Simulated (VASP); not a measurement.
Crystal: TlB.

```xyz
2
Lattice="0.0000 2.9123 2.9123 2.9123 0.0000 2.9123 2.9123 2.9123 0.0000" Properties=species:S:1:pos:R:3 pbc="T T T"
Tl    4.3684    4.3684    4.3684
B     0.0000    0.0000    0.0000
```

The cell was built by a generator and needn't be a form met in nature.

- Program: VASP 6.6.1
- Task: relaxation of cell and atoms
- Functional: r2SCANh
- Potentials or basis: VASP PAW PBE potentials, release 64 (Tl_d, B)
- Cutoff: 600 eV
- k mesh: 4 × 4 × 4
- Occupations: gaussian, width 0.05 eV
- Spin: no spin polarisation

At the start: pressure -8.0 GPa; volume 24.70 Å³/atom.

**Question.** How do energy, volume and symmetry change on relaxing?

**Answer.** Over 5 steps the energy falls by 136.2 meV/atom and the volume is 20.25 Å³/atom (-18.0 %); space group F-43m (No. 216, to 0.05 Å).

Step by step:
```csv
step,energy change (eV),largest force (eV/Å),pressure (GPa),volume (Å³)
1,0.0000,0.0000,-8.04,49.40
2,-0.2709,0.0000,-0.88,41.06
3,-0.2724,0.0000,-0.04,40.52
4,-0.2723,0.0000,0.19,40.35
5,-0.2724,0.0000,0.03,40.50
```

Final structure:
```
Tl B
1.0
     0.00000    2.72562    2.72562
     2.72562    0.00000    2.72562
     2.72562    2.72562    0.00000
Tl B
1 1
Direct
  0.75000 0.75000 0.75000
  0.00000 0.00000 0.00000
```

Caveat: the k mesh is coarse (spacing up to 0.47 Å⁻¹), so the values aren't converged, least of all with exact exchange; the volume moved by over 15 % at a fixed basis, so the end points are rough; the PAW data sets were made with another functional, which shifts forces and pressure a little.

Timing: the r2SCANh cell relaxation behind this (2 atoms in its input) needed 11 min of wall time on one MPI rank of Intel Xeon Platinum 8375C (Ice Lake). Command: `mpirun -np 1 vasp_std > vasp.out`. The host was shared, so the time is rough.
